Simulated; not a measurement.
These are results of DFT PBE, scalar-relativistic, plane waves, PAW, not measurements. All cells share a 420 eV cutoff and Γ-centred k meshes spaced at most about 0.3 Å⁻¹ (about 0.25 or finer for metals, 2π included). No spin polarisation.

All energies are static (0 K, no zero-point motion).

Two forms of Hf₄Br were relaxed alike.

A.

Space group Cmmm (No. 65). a = 8.266 Å, b = 8.526 Å, c = 3.309 Å, α = 90.00°, β = 90.00°, γ = 90.00°
| atom | site | symmetry | x | y | z |
| --- | --- | --- | --- | --- | --- |
| Hf | 4j | m2m | 0.5000 | 0.7668 | 0.5000 |
| Hf | 4g | 2mm | 0.3135 | 0.0000 | 0.0000 |
| Br | 2a | mmm | 0.0000 | 0.0000 | 0.0000 |

B.

Space group Im-3m (No. 229). a = 6.234 Å, b = 6.234 Å, c = 6.234 Å, α = 90.00°, β = 90.00°, γ = 90.00°
```tsv
atom	site	symmetry	x	y	z
Hf	8c	.-3m	0.2500	0.2500	0.7500
Br	2a	m-3m	0.0000	0.0000	0.0000
```

Question: Which form is favoured at zero pressure, and by what margin per atom?

Answer: A is lower, by 0.69 eV/atom. A has space group Cmmm (No. 65), 23.3 Å³/atom and no gap on its mesh; B has space group Im-3m (No. 229), 24.2 Å³/atom and no gap. Counting Hf atoms around Br (those within 1.25 times the shortest such distance or 1.15 times the sum of covalent radii, 1.27 where that leaves under three), A has Br 6 and B has Br 8. The denser one is the lower, and pressure would at first widen the difference. Even the lower one lies +0.09 eV/atom against the reference forms of the elements (uncorrected), so neither is stable at this level. In A, around Hf on a site of symmetry m2m lie 2 Br at 2.81 Å, 4 Hf at 3.01 Å, 2 Hf at 3.31 Å and 5 Hf at 3.82–3.98 Å; Hf on a site of symmetry 2mm is surrounded by 1 Br at 2.59 Å, 5 Hf at 3.01–3.08 Å, 2 Hf at 3.31 Å and 4 Hf at 3.82 Å; around Br lie 2 Hf at 2.59 Å, 4 Hf at 2.81 Å and 2 Br at 3.31 Å. In B, around Hf lie 2 Br at 2.70 Å and 6 Hf at 3.12 Å; Br is surrounded by 8 Hf at 2.70 Å. Both come from invented guesses.

These runs have no spin–orbit coupling, which can matter for Hf. A magnetic state wasn't ruled out in cells without spin, among them Cmmm, Im-3m. Cells relaxed within their symmetry can be saddle points.
